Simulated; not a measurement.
Na8SCl7: reading a single point

```xyz
16
Lattice="0.0000 5.6800 5.6800 5.6800 0.0000 5.6800 5.6800 5.6800 0.0000" Properties=species:S:1:pos:R:3 pbc="T T T"
Na    0.0000    0.0000    0.0000
Na    2.8400    2.8400    0.0000
Na    2.8400    0.0000    2.8400
Na    5.6800    2.8400    2.8400
Na    0.0000    2.8400    2.8400
Na    2.8400    5.6800    2.8400
Na    2.8400    2.8400    5.6800
Na    5.6800    5.6800    5.6800
Cl    2.8400    2.8400    2.8400
Cl    5.6800    5.6800    2.8400
Cl    5.6800    2.8400    5.6800
Cl    8.5200    5.6800    5.6800
Cl    2.8400    5.6800    5.6800
Cl    5.6800    8.5200    5.6800
Cl    5.6800    5.6800    8.5200
S     8.5200    8.5200    8.5200
```

Method: r2SCAN, collinear spin; PAW, plane waves to 500 eV, 4×4×4 Γ-centred mesh, gaussian occupations (width 0.0138 eV), atoms fixed.

Magnetic state (reached from a saved solution, and it need not be the lowest): S16 up.

Question: Where is the largest force?

Answer: The largest is on Na4 (and as large on other atoms): 0.28 eV/Å, components (-0.28, 0.00, 0.00). It makes 0° with the line to a nearest neighbour, Cl9 at 2.84 Å, pointing towards it.

Question: What do density and ELF say about some of the short contacts?

Answer: Na–Cl at 2.84 Å: least valence density 0.08 e/Å³ and ELF 0.02 there, a closed-shell (ionic or weak) contact. Na–S at 2.84 Å: least valence density 0.09 e/Å³ and ELF 0.03 there, a closed-shell (ionic or weak) contact. These are pseudo-fields; inside the PAW spheres they differ from the all-electron ones.

Question: What is the band gap?

Answer: The gap is 0.45 eV, indirect or between spins (the least direct gap found is 0.60 eV).

Question: What does the stress say?

Answer: The pressure is -0.6 GPa (compression positive), so with the atoms held at these fractions the cell would first shrink.

Question: How large are the moments?

Answer: S16 +0.91 μB of spin moment in Bader basins; net size 1.00 μB a cell.

Question: How is the charge shared?

Answer: Bader charges in e: Na +0.88, S -0.88, Cl -0.88. In the mean Na gives up most and Cl takes most.

Question: What is the character of the valence top and the conduction bottom?

Answer: Within 0.7 eV of the edges, the states project mainly on S p (85 %) below the gap and on S p (88 %) above it.

Origin: a cell with a point defect, so it need not be a known compound. Caveats: the state breaks the symmetry of the cell.

Timing: the run behind this (16 atoms in its input) took 4.6 min (wall time) on 2 threads (processor not recorded). The program was a development build.
